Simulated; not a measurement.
# Relaxing yttrium (diamond)

Theory: DFT, BLYP, plane waves (420 eV) with PAW, scalar-relativistic. The PAW files were generated under PBE, with cores re-solved for the functional.

k-point mesh 8×8×8, Fermi-Dirac smearing 0.1 eV, no spin polarisation. Cell and atoms relax.

Starting structure:

```yaml
crystal:
  lattice:
    - [0.00000, 3.54541, 3.54541]
    - [3.54541, 0.00000, 3.54541]
    - [3.54541, 3.54541, 0.00000]
  atoms:
    - { symbol: Y, position: [0.12500, 0.12500, 0.12500] }
    - { symbol: Y, position: [0.87500, 0.87500, 0.87500] }
```

Task: The pressure at the start is 1.2 GPa. By how much does the volume change?

Result: From 44.57 to 56.63 Å³ per atom, 27.1 %. The final cell has a = 7.681 Å.

Task: How much energy does the relaxation gain?

Result: 34.8 meV per atom.

Run time: the BLYP relaxation behind this (2 atoms in its input) took 6.7 s on 2 threads of Arm Neoverse V2. The host was shared with other jobs. The program was a development build.
